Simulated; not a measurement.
Sr3Ti2O7 — coordination and ⁸⁷Sr quadrupole coupling

Cell: a structure deposited in the COD, ions relaxed with PBE at fixed cell.

Space group I4/mmm (No. 139); a = 3.8990, c = 20.4000 Å.

```
site  Wyckoff  site symmetry       x       y       z
 Sr1       2b          4/mmm  0.0000  0.0000  0.5000
 Sr2       4e            4mm  0.0000  0.0000  0.3153
  Ti       4e            4mm  0.0000  0.0000  0.0978
  O6       2a          4/mmm  0.0000  0.0000  0.0000
  O7       4e            4mm  0.0000  0.0000  0.1942
  O9       8g           2mm.  0.0000  0.5000  0.0963
```

One atom of each set is listed; the run and its k-mesh use a cell of 12 atoms with edges of 10.57, 10.57, 10.57 Å.

Method: Kohn–Sham DFT, PBE, plane waves and PAW, with spin–orbit coupling, 420 eV cutoff, Γ-centred 11×11×11 k-points, Fermi–Dirac smearing 0.02 eV.

Q(⁸⁷Sr) = 305.0 mb.

(1) Rank these Sr sites by |C_Q|, smallest first.
A. Sr2: 9 O at 2.47–2.76 Å
B. Sr1: 12 O at 2.76–2.77 Å

Answers

(1) B (10.0 MHz, η = 0.00), A (33.9 MHz, η = 0.00).

An axis of threefold or higher order runs through Sr1 and Sr2, so V_zz lies along it and η is zero. Like point charges on the first shell alone (each adding as 1/d³) would give the same order.

Run time: the run behind this (12 atoms in its input) took 4.7 min of wall time on 4 threads of Arm Neoverse V1, with a peak memory of 3.4 GiB. Command: `dft run input.yaml --threads 4 --pin off --max-ram 8192MiB --backend cpu --events-out ev --progress --plain --runs-dir out`. The host was shared, and the program was a development build.
